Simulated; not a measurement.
# LiP single point

Input file of the program:

```yaml
crystal:
  lattice:
    - [0.0, 2.201178, 2.201178]
    - [2.201178, 0.0, 2.201178]
    - [2.201178, 2.201178, 0.0]
  atoms:
    - { symbol: Li, position: [0.0, 0.0, 0.0] }
    - { symbol: P, position: [0.5, 0.5, 0.5] }
  symmetry: { tolerance: 0.0003 }
kpoints:
  mp_grid: { grid: [13, 13, 13], shift: [0, 0, 0] }
  band_path:
    path:
      - [0.0, 0.0, 0.0]
      - [0.5, 0.0, 0.5]
      - [0.625, 0.25, 0.625]
      - [0.375, 0.375, 0.75]
      - [0.0, 0.0, 0.0]
      - [0.5, 0.5, 0.5]
      - [0.5, 0.25, 0.75]
      - [0.5, 0.0, 0.5]
    npoints: 8
magnetization:
  spin_polarized: false
scf:
  occupations: { method: fermi_dirac }
  lower_state_search: "off"
  max_iter: 200
hamiltonian:
  pseudopotentials: { kind: paw }
  xc: r2scan
basis:
  ecutwfc: 500
  fft_grid_basis: typed
output:
  forces: true
  stress: true
  eigenvalues: true
  bader: true
  populations: true
  elf: true
  write_potential: true
  volumetric_format: npy
  dos:
    e_range: [-12, 8]
    de: 0.05
    projected: { site_lists: { Li: [Li], P: [P] } }
checkpoint:
  read: saved_state
```

The saved state is an earlier solution for the same cell, perhaps on another mesh. 

Output (shortened):

```
SCF iter   1: F=-963.0084 eV  Δρ=6.09e-4  dr2=6.27e-5  dr2_τ=2.73e-4
SCF iter   2: F=-963.0084 eV  Δρ=2.59e-4  dr2=8.23e-6  dr2_τ=2.56e-5
SCF iter   3: F=-963.0084 eV  Δρ=4.44e-5  dr2=1.67e-7  dr2_τ=8.15e-7
SCF iter   4: F=-963.0084 eV  Δρ=4.81e-6  dr2=5.03e-9  dr2_τ=4.35e-9
Free energy (F): -963.0084 eV
Harris-Foulkes:  -963.0084 eV  (|F-HF|=5.08e-9)
Internal energy: -962.9757 eV  (E = F + TS)
E sigma→0 (E₀):  -962.9921 eV
Entropy (-TS):   -0.0327 eV (-16.362 meV/atom)
Fermi energy:    8.8699 eV
--- Per-component energies (eV) ---
  E_band       = -54.6450
  E_kinetic    = 98.1820
  E_local      = -119.9208  (includes V_loc(G=0)·N_el)
  E_nonlocal   = 1.8476
  E_hartree    = 34.0816
  E_xc         = -70.6216
  E_vxc        = -82.7959  (∫ρ·V_xc dr)
  E_paw        = -598.0452  (= ΣΔE_a)
  E_vpaw       = -24.1741  (= ΣTr[D̂ρ^β])
  E_aug_tail   = -0.0001  (compensation charges beyond the density's cutoff)
  E_vtau       = 4.0532  (kinetic-family band-sum trace: ∫τ·v_τ [+ j·A + Jᵃ·Aᵃ] dr)
  E_ewald      = -308.4083
  E_core_change = -0.0908  (= ΣΔE_core)
  E_smearing   = -0.0327  (= −TS)
--- Forces (eV/Å), atoms counted from 1 ---
  atom   1  Li     0.0000     0.0000     0.0000
  atom   2  P      0.0000     0.0000     0.0000
--- Stress (GPa, compression-positive) ---
       36.0003       0.0000       0.0000
        0.0000      36.0003       0.0000
        0.0000       0.0000      36.0003
  P = ⅓ Tr σ = 36.0003 GPa (360.003 kbar)
--- Löwdin populations: 2 sites ---
  site symbol       q [e]
     0     Li      2.3575
     1      P      5.5176
  spilling = 0.0156 (of n_electrons = 8.0000)
--- Bader charges: 2 sites ---
  site symbol  charge [e]  shift [e]
     0     Li      0.8041     0.0029
     1      P     -0.8041     0.0029
```

Absolute energies hang on the potentials; compare differences alone.

Origin: a known structure type with other elements, at an estimated volume, so it need not be a known compound. Caveats: atoms or cell far from equilibrium.

Run time: the run behind this (2 atoms in its input) took 9.5 s (wall time) on one thread (processor not recorded). The program was a development build.
